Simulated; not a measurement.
Here is an unrelaxed guess for In₂GeS.

Space group P4/mmm (No. 123). a = 4.405 Å, b = 4.405 Å, c = 4.812 Å, α = 90.00°, β = 90.00°, γ = 90.00°
| atom | site | symmetry | x | y | z |
| --- | --- | --- | --- | --- | --- |
| In | 1b | 4/mmm | 0.0000 | 0.0000 | 0.5000 |
| In | 1d | 4/mmm | 0.5000 | 0.5000 | 0.5000 |
| Ge | 1a | 4/mmm | 0.0000 | 0.0000 | 0.0000 |
| S | 1c | 4/mmm | 0.5000 | 0.5000 | 0.0000 |

Method: DFT PBE, scalar-relativistic, plane waves, PAW. Settings: cutoff 420 eV, Γ-centred mesh 4×4×4 on the computed 4-atom cell, Gaussian smearing of 0.10 eV; no spin polarisation.

Energies over the elements count from the elements' standard structures at the same level, with no fitted energy shifts.

Question: What does a single point on this coarse mesh give?

Answer: The pressure is 10.4 GPa (the mean over three directions, positive in compression), the largest force is 0.00 eV/Å (symmetry fixes the atoms), and the energy is +0.52 eV/atom against the elements. The shortest distance is 2.41 Å.

Question: Is it a good guess?

Answer: A rough one: relaxing gains about 0.49 eV/atom (the start's value is from the coarse mesh, so the gain is rough) in 13 ionic steps and ends at +0.03 eV/atom on the finer mesh. The symmetry stays P4/mmm (No. 123). The volume per atom grows by 4.1 %, from 23.3 to 24.3 Å³. The shortest distance goes from 2.41 Å (In–Ge and In–S) to 2.90 Å (Ge–S and In–In). The ratio c/a of the conventional cell changes by a factor of 1.30. Conventional cell: a = 4.095 Å, c = 5.796 Å. Around In on its first site lie 4 In at 2.90 Å and 2 Ge at 2.90 Å; Ge is surrounded by 4 S at 2.90 Å and 2 In at 2.90 Å; S is surrounded by 4 Ge at 2.90 Å and 2 In at 2.90 Å; 1 more site not described.

The last run used a 12×12×8 mesh (in the run's order of axes) for its 4-atom cell and Gaussian smearing of 0.10 eV. For metals, differences of a few meV/atom aren't resolved. The reference form of S is held partly by dispersion forces, which this level lacks. The relaxation can't lower the symmetry of the start, and the grade says only how near the guess is to its own end. A structure relaxed within its symmetry needn't be a true minimum. Another cell of In2GeS relaxed alike, in P4/mmm, lies 171 meV/atom lower, so this cell isn't the stable form at this level.

Wall-clock times with 4 atoms in the input, where recorded: PBE single point, 3.1 s; PBE cell relaxation (3 runs), 31 s to 1.9 min each. They ran on one thread of Arm Neoverse V2. Launch command: `dft run input.yaml --threads 1 --pin off --max-ram 2560MiB --backend cpu --events-out ev --progress --plain --runs-dir out`. This isn't a like-for-like benchmark. The hosts were shared with other jobs. The program was a development build.
